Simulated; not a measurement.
Relaxing calcium (A15)

Computed with an electronic-structure code, DFT, PBEsol, plane waves (420 eV) with PAW, scalar-relativistic. The PAW files were generated under PBE, with cores re-solved for the functional.

k-point mesh 4×4×4, Fermi-Dirac smearing 0.1 eV, no spin polarisation. Cell and atoms relax.

Starting structure:

```cif
data_structure
_symmetry_space_group_name_H-M 'P 1'
_symmetry_Int_Tables_number 1
_cell_length_a 7.0409
_cell_length_b 7.0409
_cell_length_c 7.0409
_cell_angle_alpha 90.000
_cell_angle_beta 90.000
_cell_angle_gamma 90.000
_cell_volume 349.05
loop_
_atom_site_label
_atom_site_type_symbol
_atom_site_fract_x
_atom_site_fract_y
_atom_site_fract_z
_atom_site_occupancy
Ca1 Ca 0.00000 0.00000 0.00000 1
Ca2 Ca 0.50000 0.50000 0.50000 1
Ca3 Ca 0.25000 0.00000 0.50000 1
Ca4 Ca 0.75000 0.00000 0.50000 1
Ca5 Ca 0.50000 0.25000 0.00000 1
Ca6 Ca 0.50000 0.75000 0.00000 1
Ca7 Ca 0.00000 0.50000 0.25000 1
Ca8 Ca 0.00000 0.50000 0.75000 1
```

Question: What cell does the relaxation end in?

Answer: Pm-3n with a = 6.884 Å; 40.78 Å³ per atom against 43.63 at the start (-6.5 %).

Question: How much energy does the relaxation gain?

Answer: 9.1 meV per atom.

Time and hardware: the PBEsol relaxation behind this (8 atoms in its input) took 11 s (wall time) on 4 threads of Arm Neoverse V1, with a peak memory of 0.76 GiB. Command: `dft run input.yaml --threads 4 --pin off --max-ram 8192MiB --backend cpu --events-out ev --progress --plain --runs-dir out`. The host was shared with other jobs. The program was a development build.
